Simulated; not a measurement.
The calculation used DFT PBE, scalar-relativistic, plane waves, PAW, and for the lanthanide a 4f-in-core norm-conserving potential. All cells share a 690 eV cutoff and Γ-centred k meshes spaced at most about 0.3 Å⁻¹ (about 0.25 or finer for metals, 2π included). No spin polarisation.

All energies are static (0 K, no zero-point motion).

Question: Which of these relaxed structures of HoNb2As3 is the lowest in energy?
A.

```xyz
6
Lattice="3.6580 0.0000 0.0000 0.0000 3.6580 0.0000 0.0000 0.0000 9.1283" Properties=species:S:1:pos:R:3 pbc="T T T"
Ho    0.0000    0.0000    0.0000
Nb    1.8290    1.8290    7.0226
Nb    1.8290    1.8290    2.1057
As    0.0000    0.0000    6.2132
As    0.0000    0.0000    2.9151
As    1.8290    1.8290    4.5641
```

B.

```xyz
6
Lattice="-2.7101 2.7101 4.9436 2.7101 -2.7101 4.9436 2.7101 2.7101 -4.9436" Properties=species:S:1:pos:R:3 pbc="T T T"
Ho    0.0000    0.0000    4.9436
Nb    0.0000    2.7101    2.4718
Nb    2.7101    0.0000    2.4718
As    0.0000    2.7101    0.0000
As    2.7101    0.0000    0.0000
As    0.0000    0.0000    0.0000
```

Answer: A. The other, B, lies 0.61 eV/atom higher. Forms: A P4/mmm; B I4/mmm. Counting As atoms around Ho and Nb (those within 1.25 times the shortest such distance or 1.15 times the sum of covalent radii, 1.27 where that leaves under three; a plus sign parts nearer from farther groups): A has Ho 2, Nb 1+4; B has Ho 4, Nb 2. Both come from invented guesses.

Cells relaxed within their symmetry can be saddle points. Some structure types and database cells were kept out of the candidates from the start, so a known form may be missing.

The lanthanide is trivalent by construction, without f bands, f moments or other valences.
